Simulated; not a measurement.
An input:

```yaml
crystal:
  lattice:
    - [-1.8778469208, 1.8778469208, 1.8778469208]
    - [1.8778469208, -1.8778469208, 1.8778469208]
    - [1.8778469208, 1.8778469208, -1.8778469208]
  atoms:
    - { symbol: Sn, position: [0.0, 0.0, 0.0] }
hamiltonian:
  xc: pbe
  pseudopotentials:
    kind: paw
    paw:
      Sn: "pseudopotentials/Sn.paw"
basis:
  ecutwfc: 420
  fft_grid_basis: typed
kpoints:
  mp_grid: { grid: [19, 19, 19], shift: [0, 0, 0] }
magnetization:
  spin_polarized: false
scf:
  occupations: { method: fermi_dirac, width: 0.1 }
output:
  stress: true
```

and its output:

```
Engine: dft, x86_64-unknown-linux-gnu
Pseudopotentials: kind: paw
Pseudopotential: Sn, paw, valence charge 14, recommended cutoff 420 eV (normal) 
Functional definition: PBE
  parameter kappa = 0.804
  parameter beta = 0.06672455060314922
  exchange = pbe_x(kappa = kappa, mu = beta*pi^2/3)
  correlation = pbe_c(beta = beta)
Crystal: 1 atoms, lattice volume = 26.487 Å³
Basis set: ecut = 420 eV, 531 PW (Γ)
Bands: 11, of which v1, the nominal top of the filled ones, is band 7 counted from 1 (6 counted from 0)
Symmetry: 48 space group operations
Space group: Im-3m (ITA 229), of the structure as read, at distance tolerance 3.0e-5 Å
k-points: 220 of 6859
Non-local potential: Sn, projectors of the file, l = 0: 2, l = 1: 2, l = 2: 2, l = 3: 2
PAW form: soft (Blöchl's): semilocal exchange-correlation on the pseudo side does not see the compensation charge
PAW one-centre angular grid: Sn, 590 points (default); XC on 64 Gauss nodes
Initial density: superposition of atomic densities (neutral atoms: chi_scale 0, normalization atom), corrected by the library's trained network
Initial wavefunctions: pseudopotential atomic-orbital guess
Functional: x = pbe(κ = 0.804, μ = 0.2195149727645171), c = pbe(β = 0.06672455060314922)
SCF iter   1: F=—  HF=-6024.142872 eV  |F-HF|=—  |Δ(HF+E_count)|=         —  Δρ=5.62e-4  dr2=3.70e-5  ethr=1.77e-3  ⟨swp⟩=5.0  Hψ=14074  notcnv=0
SCF iter   2: F=—  HF=-6024.142490 eV  |F-HF|=—  |Δ(HF+E_count)|=   3.82e-4  Δρ=3.92e-4  dr2=2.14e-5  ethr=2.64e-7  ⟨swp⟩=2.7  Hψ=5888  notcnv=0
SCF iter   3: F=—  HF=-6024.142494 eV  |F-HF|=—  |Δ(HF+E_count)|=   3.59e-6  Δρ=2.62e-4  dr2=9.12e-6  ethr=1.53e-7  ⟨swp⟩=2.0  Hψ=3929  notcnv=0
SCF iter   4: F=—  HF=-6024.142506 eV  |F-HF|=—  |Δ(HF+E_count)|=   1.23e-5  Δρ=7.91e-5  dr2=9.63e-7  ethr=6.51e-8  ⟨swp⟩=2.0  Hψ=3944  notcnv=0
SCF iter   5: F=—  HF=-6024.142505 eV  |F-HF|=—  |Δ(HF+E_count)|=   9.28e-7  Δρ=2.11e-5  dr2=7.78e-8  ethr=6.88e-9  ⟨swp⟩=2.1  Hψ=3661  notcnv=0
SCF iter   6: F=-6024.142505 eV  HF=-6024.142505 eV  |F-HF|=6.04e-9  |Δ(HF+E_count)|=   7.16e-8  Δρ=4.27e-6  dr2=3.39e-9  ethr=5.56e-10  ⟨swp⟩=4.2  Hψ=7008  notcnv=0
SCF 1 converged in 6 iterations: F = -6024.142505 eV  dr2 = 3.39e-9
SCF converged after 6 iterations
Free energy (F): -6024.142505 eV
Harris-Foulkes:  -6024.142505 eV  (|F-HF|=6.04e-9)
Internal energy: -6024.124402 eV  (E = F + TS)
E sigma→0 (E₀):  -6024.133454 eV
Entropy (-TS):   -0.018103 eV (-18.103 meV/atom)
Fermi energy:    11.237919 eV
--- Per-component energies (eV) ---
  E_band       = -75.839410
  E_kinetic    = 186.339820
  E_local      = -804.901843  (includes V_loc(G=0)·N_el)
  E_nonlocal   = -32.640903
  E_hartree    = 512.474917
  E_xc         = -383.042988
  E_vxc        = -96.537317  (∫ρ·V_xc dr)
  E_paw        = -4134.947003  (= ΣΔE_a)
  E_vpaw       = -353.046523  (= ΣTr[D̂ρ^β])
  E_aug_tail   = -0.000000  (compensation charges beyond the density's cutoff)
  E_ewald      = -1367.406403
  E_smearing   = -0.018103  (= −TS)
  E_closure    = -0.000000  (closes the sum)
  Σ components = -6024.142505   (vs F -6024.142505, Δ=0.00e0)
--- Stress (GPa, compression-positive) ---
        2.275558      -0.000000      -0.000000
        0.000000       2.275558      -0.000000
        0.000000       0.000000       2.275558
  P = ⅓ Tr σ = 2.2756 GPa (22.756 kbar)
```

Cost: the PBE equation of state behind this took 6.4 s of wall time on one thread (processor not recorded). The program was a development build.
